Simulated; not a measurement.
Two free-standing sheets computed with an electronic-structure code: PbS2 (2H monolayer, relaxed with r2SCAN, a = 3.726 Å); YN (honeycomb monolayer, relaxed with r2SCAN, a = 3.795 Å). Levels count from the vacuum; they are Kohn-Sham or hybrid levels of free sheets, without interface dipoles, strain from stacking or quasiparticle shifts. All cells are non-magnetic, without nuclear motion, and some may be hypothetical.

```tsv
level	PbS2 valence top (eV)	PbS2 conduction bottom (eV)	YN valence top (eV)	YN conduction bottom (eV)
r2SCAN	-6.82	-6.50	-3.33	-2.19
HSE06	-7.08	-6.35	-3.92	-2.10
HSE06+SOC	-7.01	-6.30	-3.85	-2.10
PBE0	-7.45	-6.02	-4.32	-1.77
```

Work out the band offsets of the pair with HSE06+SOC.
Valence offset: -3.85 − (-7.01) = 3.16 eV, with YN on top. Conduction offset: |-6.30 − (-2.10)| = 4.20 eV, with PbS2 lower.

Which type of alignment is that, and where do carriers collect?
Type III: the conduction bottom of PbS2 lies 2.45 eV below the valence top of YN, so charge would flow and shift the levels. All levels in the table give this type.

What is the lattice mismatch?
(3.795 − 3.726)/3.726 = +1.9 %, so a stack forms a moiré pattern or strains both layers.

Do the edges of YN straddle the water redox levels at pH 0, −4.44 and −5.67 eV?
The conduction bottom, -2.10 eV, lies 2.34 eV above H⁺/H₂, and the valence top, -3.85 eV, 1.82 eV above O₂/H₂O: no.

Only the levels marked +SOC include spin-orbit coupling.

Where an edge lies off the special points, it is a point of the mesh or the k point where a search put PBE's edge or least direct gap, reused for the other functionals, whose own edges may lie a little apart.

The meshes of the hybrids are coarse, so their gaps aren't converged to the digits shown.

For some runs the program warns that the potential is rough where the density is thin, which bears on the empty states there.

Timing: 14 timed runs behind this (inputs of 2 to 3 atoms) took 5.5 to 83 s of wall time each (median 28 s), on 2 threads of AMD EPYC 7R13 (Zen 3), plus one NVIDIA H100 GPU for 10 of the runs. Among them: PBE band structure (2 runs), 5.5 to 8.1 s each on 2 threads; PBE0 single point (2 runs), 29 to 41 s each on one NVIDIA H100 GPU, with 2 threads. The times give a sense of scale, and aren't a controlled comparison. The hosts were shared, so the times are rough. The program was a development build.
